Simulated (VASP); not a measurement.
# BeH2O2 (P2_12_12_1) in VASP: further runs, part 2 of 2

VASP 6.6.1. Earlier steps stand in the parts before.

### Step 3. Electric field gradients, PBE

The input, INCAR:

```
PREC = Accurate
ENCUT = 520
EDIFF = 1E-8
ISMEAR = -1
SIGMA = 0.02
LREAL = Auto
LASPH = T
NELM = 80
ALGO = Fast
ISIF = 2
LWAVE = F
LCHARG = F
GGA = PE
LEFG = T
NBANDS = 48
```

The input, KPOINTS:

```
regular mesh
0
Gamma
  4 4 4
```

The input, POSCAR:

```
BeH2O2
1.0
    4.8363210000      0.0000000000      0.0000000000
    0.0000000000      4.8443510000      0.0000000000
    0.0000000000      0.0000000000      5.7926850000
Be H O
4 8 8
Direct
    0.5794533916      0.1707638694      0.8749328991
    0.0794533916      0.3292361306      0.1250671009
    0.9205466084      0.8292361306      0.3749328991
    0.4205466084      0.6707638694      0.6250671009
    0.5019010932      0.4237713078      0.1944231016
    1.0019010932      0.0762286922      0.8055768984
   -0.0019010932      0.5762286922      0.6944231016
    0.4980989068      0.9237713078      0.3055768984
    0.6736296334      0.7491128027      0.9446757008
    0.1736296334      0.7508871973      0.0553242992
    0.8263703666      0.2508871973      0.4446757008
    0.3263703666      0.2491128027      0.5553242992
    0.4149350811      0.2743896381      0.1066317527
    0.9149350811      0.2256103619      0.8933682473
    0.0850649189      0.7256103619      0.6066317527
    0.5850649189      0.7743896381      0.3933682473
    0.5243321822      0.8357602944      0.8563686673
    0.0243321822      0.6642397056      0.1436313327
    0.9756678178      0.1642397056      0.3563686673
    0.4756678178      0.3357602944      0.6436313327
```

Potentials or basis: VASP PAW PBE potentials, release 64 (Be, H, O).

Run with:

```
$ cat potpaw_PBE.64/Be/POTCAR potpaw_PBE.64/H/POTCAR potpaw_PBE.64/O/POTCAR > POTCAR
$ mpirun -np 1 vasp_std > vasp.out
```

OUTCAR:

```text
PREC = Accurate
   ENCUT = 520
   EDIFF = 1E-8
   ISMEAR = -1
   LREAL = Auto
   LASPH = T
   NELM = 80
   ISIF = 2
   GGA = PE

 ion  position               nearest neighbor table
   1  0.579  0.171  0.875-  20 1.64  13 1.64  14 1.65  17 1.65
   2  0.079  0.329  0.125-  19 1.64  14 1.64  13 1.65  18 1.65
   3  0.921  0.829  0.375-  18 1.64  15 1.64  16 1.65  19 1.65
   4  0.421  0.671  0.625-  17 1.64  16 1.64  15 1.65  20 1.65
   5  0.502  0.424  0.194-  13 0.98
   6  0.002  0.076  0.806-  14 0.98
   7  0.998  0.576  0.694-  15 0.98
   8  0.498  0.924  0.306-  16 0.98
   9  0.674  0.749  0.945-  17 0.98
  10  0.174  0.751  0.055-  18 0.98
  11  0.826  0.251  0.445-  19 0.98
  12  0.326  0.249  0.555-  20 0.98
  13  0.415  0.274  0.107-   5 0.98   1 1.64   2 1.65
  14  0.915  0.226  0.893-   6 0.98   2 1.64   1 1.65
  15  0.085  0.726  0.607-   7 0.98   3 1.64   4 1.65
  16  0.585  0.774  0.393-   8 0.98   4 1.64   3 1.65
  17  0.524  0.836  0.856-   9 0.98   4 1.64   1 1.65
  18  0.024  0.664  0.144-  10 0.98   3 1.64   2 1.65
  19  0.976  0.164  0.356-  11 0.98   2 1.64   3 1.65
  20  0.476  0.336  0.644-  12 0.98   1 1.64   4 1.65

  LATTYP: Found a simple orthorhombic cell.
 ALAT       =     4.8363210000
 B/A-ratio  =     1.0016603530
 C/A-ratio  =     1.1977461794

  Lattice vectors:

 A1 = (   4.8363210000,   0.0000000000,   0.0000000000)
 A2 = (   0.0000000000,   4.8443510000,   0.0000000000)
 A3 = (   0.0000000000,   0.0000000000,   5.7926850000)

Analysis of symmetry for initial positions (statically):
=====================================================================
 Subroutine PRICEL returns:
 Original cell was already a primitive cell.

[... 1360 lines left out ...]
  energy-cutoff  :      520.00
  volume of cell :      135.72
      direct lattice vectors                 reciprocal lattice vectors
     4.836321000  0.000000000  0.000000000     0.206768740  0.000000000  0.000000000
     0.000000000  4.844351000  0.000000000     0.000000000  0.206426000  0.000000000
     0.000000000  0.000000000  5.792685000     0.000000000  0.000000000  0.172631517

 POSITION                                       TOTAL-FORCE (eV/Angst)
 -----------------------------------------------------------------------------------
      2.80242      0.82724      5.06821        -0.012558      0.013028      0.001951
      0.38426      1.59494      0.72447        -0.012558     -0.013028     -0.001951
      4.45206      4.01711      2.17187         0.012558     -0.013028      0.001951
      2.03390      3.24942      3.62082         0.012558      0.013028     -0.001951
      2.42735      2.05290      1.12623         0.044749      0.070347      0.061537
      0.00919      0.36928      4.66645         0.044749     -0.070347     -0.061537
[... 12 lines left out ...]
      4.71864      0.79563      2.06433         0.050589     -0.029348     -0.036459
      2.30048      1.62654      3.72835         0.050589      0.029348      0.036459
 -----------------------------------------------------------------------------------
    total drift:                                0.000000      0.000000     -0.000000

  FREE ENERGIE OF THE ION-ELECTRON SYSTEM (eV)
  ---------------------------------------------------
  free  energy   TOTEN  =      -115.7153485599 eV

  energy  without entropy=     -115.7153485598  energy(sigma->0) =     -115.71534856

 Electric field gradients (V/A^2)
---------------------------------------------------------------------
 ion       V_xx      V_yy      V_zz      V_xy      V_xz      V_yz
---------------------------------------------------------------------
   1       0.240     0.255    -0.495     0.685     0.427     0.430
   2       0.240     0.255    -0.495    -0.685    -0.427     0.430
   3       0.240     0.255    -0.495     0.685    -0.427    -0.430
   4       0.240     0.255    -0.495    -0.685     0.427    -0.430
   5      -6.736    10.650    -3.914    18.204    12.387    21.901
   6      -6.736    10.650    -3.914   -18.204   -12.387    21.901
[... 12 lines left out ...]
  19      14.284     0.621   -14.905   -52.953   -83.536    25.231
  20      14.284     0.621   -14.905    52.953    83.536    25.231
---------------------------------------------------------------------

 Electric field gradients after diagonalization (V/A^2)
 (convention: |V_zz| > |V_xx| > |V_yy|)
----------------------------------------------------------------------
 ion       V_xx      V_yy      V_zz     asymmetry (V_yy - V_xx)/ V_zz
----------------------------------------------------------------------
   1      -0.718    -0.438     1.156       0.242
   2      -0.718    -0.438     1.156       0.242
   3      -0.718    -0.438     1.156       0.242
   4      -0.718    -0.438     1.156       0.242
   5     -19.850   -17.572    37.421       0.061
   6     -19.850   -17.572    37.421       0.061
[... 12 lines left out ...]
  19     -88.214   -25.145   113.360       0.556
  20     -88.214   -25.145   113.360       0.556
----------------------------------------------------------------------

           NMR quadrupolar parameters

 Cq : quadrupolar parameter    Cq=e*Q*V_zz/h
 eta: asymmetry parameters     (V_yy - V_xx)/ V_zz
 Q  : nuclear electric quadrupole moment in mb (millibarn)
----------------------------------------------------------------------
 ion       Cq(MHz)       eta       Q (mb)
----------------------------------------------------------------------
   1       0.003       0.242       1.000
   2       0.003       0.242       1.000
   3       0.003       0.242       1.000
   4       0.003       0.242       1.000
   5       0.090       0.061       1.000
   6       0.090       0.061       1.000
[... 12 lines left out ...]
  19       0.274       0.556       1.000
  20       0.274       0.556       1.000
----------------------------------------------------------------------
```

stdout:

```text
POSCAR found type information on POSCAR BeH O
 POSCAR found :  3 types and      20 ions
 scaLAPACK will be used
 LDA part: xc-table for (Slater+PW92), standard interpolation
 POSCAR, INCAR and KPOINTS ok, starting setup
 FFT: planning ... GRIDC
 FFT: planning ... GRID_SOFT
 FFT: planning ... GRID
 WAVECAR not read
 entering main loop
ion   1
     0.0000242    -0.4311254    -0.3158114     0.1875957    -0.3116486     0.0069397
     0.0000333    -0.4311254    -0.3158114     0.1875957    -0.3116486     0.0069397
     0.0000459    -0.4311254    -0.3158114     0.1875957    -0.3116486     0.0069397
     0.0000632    -0.4311254    -0.3158114     0.1875957    -0.3116486     0.0069397

     0.0000242    -0.5901415    -0.3880240     0.2300655    -0.3830108     0.0094024
     0.0000333    -0.5901415    -0.3880240     0.2300655    -0.3830108     0.0094024
     0.0000459    -0.5901415    -0.3880240     0.2300655    -0.3830108     0.0094024
     0.0000632    -0.5901415    -0.3880240     0.2300655    -0.3830107     0.0094024
[... 106 lines left out ...]
     0.0000116    -5.6062404     4.1702025    -0.7909367    -6.7675588     3.5619185
     0.0000158    -5.6062404     4.1702025    -0.7909367    -6.7675588     3.5619185
     0.0000215    -5.6062404     4.1702025    -0.7909367    -6.7675588     3.5619185
     0.0000293    -5.6062404     4.1702025    -0.7909367    -6.7675588     3.5619185

ion  12
     0.0000116     5.3593646     3.9865639    -0.7561071     6.4
```

It took 9 min on 1 thread of AMD EPYC, shared host; peak memory 0.25 GiB.

Results:

```
Free energy            : -115.7153 eV
Pressure               : 1.8 GPa
Largest force          : 0.106 eV/Å
Band gap on the k mesh : 5.46 eV, direct
```

Forces on the atoms (eV/Å):
```
Be  -0.013  0.013  0.002
Be  -0.013 -0.013 -0.002
Be   0.013 -0.013  0.002
Be   0.013  0.013 -0.002
H    0.045  0.070  0.062
H    0.045 -0.070 -0.062
H   -0.045 -0.070  0.062
H   -0.045  0.070 -0.062
H    0.072 -0.049  0.060
H    0.072  0.049 -0.060
H   -0.072  0.049  0.060
H   -0.072 -0.049 -0.060
O   -0.026 -0.047 -0.045
O   -0.026  0.047  0.045
O    0.026  0.047 -0.045
O    0.026 -0.047  0.045
O   -0.051  0.029 -0.036
O   -0.051 -0.029  0.036
O    0.051 -0.029 -0.036
O    0.051  0.029  0.036
```

Stress tensor (GPa, compression positive):
```
1.32 0.00 0.00
0.00 1.17 0.00
0.00 0.00 2.85
```

Levels at points of the mesh, in eV from the valence-band top:
| k point | band 30 | band 31 | band 32 | band 33 | band 34 | band 35 |
| --- | --- | --- | --- | --- | --- | --- |
| (0.00, 0.00, 0.00) | -0.11 | -0.11 | 0.00 | 5.46 | 9.10 | 9.11 |
| (0.50, 0.00, 0.00) | -0.32 | -0.07 | -0.07 | 7.53 | 7.53 | 9.37 |
| (0.00, 0.50, 0.00) | -0.33 | -0.07 | -0.07 | 7.52 | 7.52 | 9.37 |
| (0.50, 0.50, 0.00) | -0.46 | -0.13 | -0.13 | 8.26 | 8.26 | 8.55 |
| (0.00, 0.00, 0.50) | -0.54 | -0.47 | -0.47 | 7.08 | 7.08 | 9.77 |
| (0.50, 0.00, 0.50) | -0.63 | -0.21 | -0.21 | 8.35 | 8.35 | 8.60 |
| (0.00, 0.50, 0.50) | -0.63 | -0.22 | -0.22 | 8.35 | 8.35 | 8.60 |
| (0.50, 0.50, 0.50) | -0.30 | -0.30 | -0.30 | 8.59 | 8.59 | 8.59 |

Electric field gradients, principal values (V/Å²):
```csv
atom,Vxx,Vyy,Vzz
1 Be,-0.438,-0.718,1.156
2 Be,-0.438,-0.718,1.156
3 Be,-0.438,-0.718,1.156
4 Be,-0.438,-0.718,1.156
5 H,-17.572,-19.850,37.421
6 H,-17.572,-19.850,37.421
7 H,-17.572,-19.850,37.421
8 H,-17.572,-19.850,37.421
9 H,-17.557,-19.855,37.412
10 H,-17.557,-19.855,37.412
11 H,-17.557,-19.855,37.412
12 H,-17.557,-19.855,37.412
13 O,-25.354,-88.087,113.441
14 O,-25.354,-88.087,113.441
15 O,-25.354,-88.087,113.441
16 O,-25.354,-88.087,113.441
17 O,-25.145,-88.214,113.360
18 O,-25.145,-88.214,113.360
19 O,-25.145,-88.214,113.360
20 O,-25.145,-88.214,113.360
```
